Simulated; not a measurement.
Level of theory: DFT PBE, scalar-relativistic, plane waves, PAW. Settings: cutoff 420 eV, Γ-centred meshes spaced at most about 0.3 Å⁻¹, and about 0.25 Å⁻¹ or finer for metals (2π included), Gaussian smearing. No spin polarisation.

Temperature and zero-point effects are left out.

Problem. Order these relaxed structures of Ga3SbN2 by energy, lowest first, with the energy over the lowest of them.
A.

```xyz
6
Lattice="5.2803 0.0000 0.0000 -2.6401 4.5728 0.0000 0.0000 0.0000 6.6232" Properties=species:S:1:pos:R:3 pbc="T T T"
Ga    2.6401    0.0000    0.0000
Ga   -1.3201    2.2864    0.0000
Ga    1.3201    2.2864    0.0000
Sb    0.0000    0.0000    3.3116
N     0.0000    0.0000    1.3720
N     0.0000    0.0000    5.2512
```

B.

```xyz
6
Lattice="2.9169 0.0000 0.0000 0.0000 2.9169 0.0000 0.0000 0.0000 10.8792" Properties=species:S:1:pos:R:3 pbc="T T T"
Ga    1.4585    1.4585    2.8569
Ga    1.4585    1.4585    5.4396
Ga    1.4585    1.4585    8.0223
Sb    0.0000    0.0000    0.0000
N     0.0000    0.0000    2.2791
N     0.0000    0.0000    8.6002
```

C.

```xyz
6
Lattice="2.9155 1.6833 4.7488 -2.9155 1.6833 4.7488 0.0000 -3.3665 4.7488" Properties=species:S:1:pos:R:3 pbc="T T T"
Ga    0.0000    1.6833    4.7488
Ga    1.4577   -0.8416    4.7488
Ga   -1.4577   -0.8416    4.7488
Sb    0.0000    0.0000    7.1232
N     0.0000    0.0000    3.7597
N     0.0000    0.0000   10.4866
```

D.

```xyz
6
Lattice="5.8650 0.0000 0.0000 -2.9325 5.0793 0.0000 0.0000 0.0000 5.6480" Properties=species:S:1:pos:R:3 pbc="T T T"
Ga    2.9325    0.0000    2.8240
Ga   -1.4663    2.5396    2.8240
Ga    1.4663    2.5396    2.8240
Sb    0.0000    0.0000    0.0000
N     0.0000    0.0000    2.2365
N     0.0000    0.0000    3.4115
```

E.

```xyz
6
Lattice="5.9161 0.0000 0.0000 -2.9581 5.1235 0.0000 0.0000 0.0000 3.1876" Properties=species:S:1:pos:R:3 pbc="T T T"
Ga    2.9581    0.0000    0.9631
Ga   -1.4790    2.5618    0.9631
Ga    1.4790    2.5618    0.9631
Sb    0.0000    0.0000    1.6403
N     0.0000    3.4157    3.1875
N     2.9581    1.7078    3.1875
```

Solution. B (0 meV/atom), E (13 meV/atom), C (325 meV/atom), D (430 meV/atom), A (900 meV/atom). Forms: B P4/mmm; E P6mm; C R-3m; D P6/mmm; A P6/mmm. B holds Sb–Sb nets (shortest 2.92 Å); D holds N–N pairs (shortest 1.18 Å) (bonds between like non-metal atoms; other contacts aren't counted). All come from invented guesses. Even the lowest of the cells shown lies +0.33 eV/atom against the elements.

The k mesh leaves some 4 meV/atom of noise in the energy of each metallic cell. No dispersion correction is applied, so the spacing and binding between layers, chains or molecules are poorly described (P6/mmm at 28.0 Å³/atom, P6/mmm at 26.7 Å³/atom), and this can change margins and order among such cells. These runs have no spin–orbit coupling, which can matter for Sb. Cells relaxed within their symmetry can be saddle points. Some structure types and database cells were kept out of the candidates from the start, so a known form may be missing.
